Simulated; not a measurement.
Ta3TiN4: competing structures

The calculation used DFT PBE, scalar-relativistic, plane waves, PAW. Settings: cutoff 420 eV, Γ-centred meshes spaced at most about 0.3 Å⁻¹, and about 0.25 Å⁻¹ or finer for metals (2π included), Gaussian smearing. Cells run with spin keep no moment; the others have no spin polarisation.

Energies over the elements count from the elements' standard structures at the same level (N₂ as a molecule), with no fitted energy shifts.

These are static total energies at zero pressure. Larger cells and other orderings weren't all tried, so the list isn't exhaustive. The k mesh leaves some 4 meV/atom of noise in the energy of each metallic cell. Spin–orbit coupling, which can matter for Ta, is left out.

Invented guesses were relaxed alike, and ends that match in structure were merged. ΔE counts from the first row. Coordination counts N atoms around Ta and Ti (those within 1.25 times the shortest such distance or 1.15 times the sum of covalent radii). The ends were matched against large subsets of the Crystallography Open Database and the Materials Project, so a missing match doesn't prove that a structure is unreported.

```csv
#,reached from,type and space group,atoms,Å³/atom,coordination,ΔE (meV/atom),gap on mesh (eV),in databases,checks
1,Ti and Ta ordered on tungsten carbide sites,P-6m2 (No. 187),8,10.7,"Ta 6, Ti 6",0,0.00,no match,no imaginary mode on a 3×3×1 q mesh
2,Ti and Ta ordered on rock salt sites,Pm-3m (No. 221),8,10.5,"Ta 6, Ti 6",122,0.00,no match,-
3,Ti and Ta ordered on rock salt sites,P4/mmm (No. 123),8,10.5,"Ta 6, Ti 6",128,0.00,no match,-
```

The lowest: Space group P-6m2 (No. 187), hexagonal, a = 2.943 Å, c = 11.383 Å. Around Ti lie 6 N at 2.20 Å, 2 Ta at 2.79 Å and 6 Ti at 2.94 Å; around Ta on a site of symmetry -6m2 lie 6 N at 2.23 Å and 8 Ta at 2.90–2.94 Å; around Ta on a site of symmetry 3m lie 6 N at 2.20–2.24 Å, 1 Ti at 2.79 Å and 7 Ta at 2.90–2.94 Å; around N on its first site lie 6 Ta at 2.23–2.24 Å; N on its second site is surrounded by 3 Ti at 2.20 Å and 3 Ta at 2.20 Å. Its energy over the elements is −1.20 eV/atom. Whether it is stable depends on the other phases of the system, which aren't compared here. An observed structure of this formula, if there is one, may be missing.

```
CELL_PARAMETERS angstrom
2.94270 0.00000 0.00000
-1.47135 2.54845 0.00000
0.00000 0.00000 11.38258
ATOMIC_POSITIONS crystal
Ti 0.00000 0.00000 0.50000
Ta 0.00000 0.00000 0.00000
Ta 0.00000 0.00000 0.25496
Ta 0.00000 0.00000 0.74504
N 0.66667 0.33333 0.87328
N 0.66667 0.33333 0.12672
N 0.66667 0.33333 0.37788
N 0.66667 0.33333 0.62212
```

The second: Space group Pm-3m (No. 221), cubic, a = 4.380 Å. Ti is surrounded by 6 N at 2.19 Å and 12 Ta at 3.10 Å; Ta is surrounded by 6 N at 2.19 Å, 4 Ti at 3.10 Å and 8 Ta at 3.10 Å; N on a site of symmetry 4/mmm is surrounded by 2 Ti at 2.19 Å and 4 Ta at 2.19 Å; around N on a site of symmetry m-3m lie 6 Ta at 2.19 Å. Counting N atoms around Ta and Ti, the first and the second both have Ta 6, Ti 6. Shaken at random and relaxed again, row 1 came back. Cells without such a test can be saddle points.

```
CELL_PARAMETERS angstrom
4.38013 0.00000 0.00000
0.00000 4.38013 0.00000
0.00000 0.00000 4.38013
ATOMIC_POSITIONS crystal
Ti 0.00000 0.00000 0.00000
Ta 0.00000 0.50000 0.50000
Ta 0.50000 0.50000 0.00000
Ta 0.50000 0.00000 0.50000
N 0.50000 0.00000 0.00000
N 0.00000 0.00000 0.50000
N 0.50000 0.50000 0.50000
N 0.00000 0.50000 0.00000
```

Some types were kept out of the candidates beforehand, so the set may lack a known form.
